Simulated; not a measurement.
# Hf2S4O: the cost of one run

Program: an electronic-structure code. Level of theory: DFT PBE+D3(BJ), scalar-relativistic, plane waves, PAW. These are calculated values, not measurements.

4 further runs of the same task are left out: 1 that didn't finish, 3 set aside as unsound or not needed.

## (1) The system as given

It takes space group P-3m1 (No. 164, trigonal). The conventional cell has a = 3.606 Å, b = 3.606 Å, c = 25.683 Å, α = 90.00°, β = 90.00°, γ = 120.00°. S (site symmetry 3m) is surrounded by 3 Hf at 2.54 Å. Around Hf (site symmetry 3m) lie 6 S at 2.54 Å.

As a file:

```
CELL_PARAMETERS angstrom
3.60586 0.00000 0.00000
-1.80293 3.12277 0.00000
0.00000 0.00000 25.68321
ATOMIC_POSITIONS crystal
S 0.66667 0.33333 0.33096
Hf 0.00000 0.00000 0.38766
S 0.33333 0.66667 0.44437
S 0.66667 0.33333 0.55640
Hf 0.00000 0.00000 0.61314
S 0.33333 0.66667 0.67000
```

Miller indices refer to the conventional cell of the relaxed bulk, P-3m1 (No. 164): a = 3.606 Å, b = 3.606 Å, c = 5.770 Å, α = 90.00°, β = 90.00°, γ = 120.00°.

This (001) slab, 8.7 Å thick as cut, with 17 Å of vacuum; its outer planes are S (top) and S (bottom), was relaxed beforehand with its lower half held: -35062.0339 eV, gap on the mesh 1.13 eV, ionisation potential 6.30 eV, electron affinity 5.17 eV.

## (2) O put at a top (S) site

With the adsorbate the run is spin-polarised.

File input.yaml:

```yaml
crystal:
  lattice:
    - [3.6058628441, 0.0, 0.0]
    - [-1.8029314221, 3.1227688256, 0.0]
    - [0.0, 0.0, 27.6832103944]
  atoms:
    - { symbol: S, position: [0.6666666667, 0.3333333333, 0.307045313] }
    - { symbol: Hf, position: [0.0, 0.0, 0.3596552272] }
    - { symbol: S, position: [0.3333333333, 0.6666666667, 0.4122651413] }
    - { symbol: S, position: [0.6666666667, 0.3333333333, 0.5162003993] }
    - { symbol: Hf, position: [0.0, 0.0, 0.5688441232] }
    - { symbol: S, position: [0.3333333333, 0.6666666667, 0.6215992489] }
    - { symbol: O, position: [0.3333333333, 0.6666666667, 0.683730771], spin: 2.0 }
basis:
  ecutwfc: 420
kpoints:
  mp_grid: { grid: [9, 9, 1] }
hamiltonian:
  xc: pbe
  dispersion: d3bj
scf:
  occupations: { method: gaussian, width: 0.05 }
output:
  forces: true
  eigenvalues: true
  populations: true
  write_density: true
  write_potential: true
  elf: true
  volumetric_format: npy
magnetization:
  spin_polarized: true
relax:
  adjacent_minimum: "off"
  f_tol: 0.03
  max_steps: 70
  constraints: [{ sites: [0, 1, 2] }]
efield:
  axis: 3
  dipole_correction: true
  ramp_width: 0.04
```

Run with:

```
$ dft run input.yaml --threads 1 --pin off --max-ram 2560MiB --backend cpu --events-out ev --progress --plain --runs-dir out
```

**Question.** How long does this run take on 1 thread of Intel Xeon at 2.50GHz (Skylake/Cascade Lake), shared host, and how much memory does it need?

About 16 min, with a peak of 0.73 GiB.
